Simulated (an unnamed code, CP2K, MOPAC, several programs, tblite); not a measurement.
## What each method gives for SiTe2 (rutile)

SiTe2 in the rutile structure, relaxed with r2SCAN in the unnamed code, was computed with several methods. It is tetragonal, P4_2/mnm (No. 136); conventional cell a = 6.444 Å, c = 4.057 Å, 28.08 Å³ an atom. Around Si lie 6 Te at 2.72–2.75 Å; around Te lie 3 Si at 2.72–2.75 Å. These are computed values for a spin-unpolarised cell that may be hypothetical; none is a measurement.

```cif
data_structure
_symmetry_space_group_name_H-M 'P4_2/mnm'
_symmetry_Int_Tables_number 136
_cell_length_a 6.4441
_cell_length_b 6.4441
_cell_length_c 4.0565
_cell_angle_alpha 90.000
_cell_angle_beta 90.000
_cell_angle_gamma 90.000
_cell_volume 168.45
loop_
_atom_site_label
_atom_site_type_symbol
_atom_site_symmetry_multiplicity
_atom_site_Wyckoff_symbol
_atom_site_fract_x
_atom_site_fract_y
_atom_site_fract_z
_atom_site_occupancy
Si1 Si 2 a 0.00000 0.00000 0.00000 1
Te1 Te 4 f 0.30129 0.30129 0.00000 1
```

Gaps and times are for a single point on this cell; volume and bulk modulus come from each method's own relaxation or energy curve at fixed shape, which is too stiff where a cell has free coordinates or axes. Times are rough, from shared hosts (Arm Neoverse V1), and each method has its own mesh and cell size. A double dagger marks a value from a curve with shape and coordinates held. PM7 (MOPAC): levels, charges or heat of formation failed a check of plausibility, so no values are given. PM6 (MOPAC), PM7 (MOPAC), GFN1-xTB (tblite) treat a cluster of cells at its zone centre, which samples few k points: where these miss a band edge, the gap comes out too large for that reason alone. Gaps from k meshes are read at a limited set of points (mesh, symmetry points, PBE's band edges), so each method's own least gap may be somewhat smaller. xTB and the PM methods were fitted mostly to molecules, and can miss a solid's gap by electronvolts. Minimal bases can be far off for gaps. d marks a direct gap, i an indirect one (no mark: not told apart), a dash a value that wasn't computed or didn't pass its checks.

```tsv
method	kind	gap (eV)	own volume (Å³/atom)	bulk modulus (GPa)	atoms computed	processor time
GFN1-xTB (tblite)	tight binding	0.38	25.56‡	97‡	48	
light PBE (260 eV, its own mesh)	light plane-wave	overlap 0.49	–	–	6	2.5 s
PM7 (MOPAC)	semi-empirical	–	–	–	48	
PBE/SZV (CP2K)	small basis	overlap 0.14	–	–	6	
PBE	semilocal	overlap 0.51	28.40	51‡	6	14 s
PBE/DZVP (CP2K)	small basis	overlap 0.53	29.08‡	47‡	6	
r2SCAN	semilocal	overlap 0.41	28.08	55‡	6	27 s
PM6 (MOPAC)	semi-empirical	2.71	–	–	48	
```

Volumes against r2SCAN's: PBE +1.2 %.

Runs without a result: GFN2-xTB (tblite) (single point).

With PBE and r2SCAN the bands overlap or touch, or nearly. Semilocal functionals can close a real gap, so this doesn't show a metal; small gaps of other methods may in turn close between the points read or with spin-orbit coupling, and the solid may be a semimetal.

Spin-orbit coupling is left out, which matters wherever the heavy atoms make up the band edges.
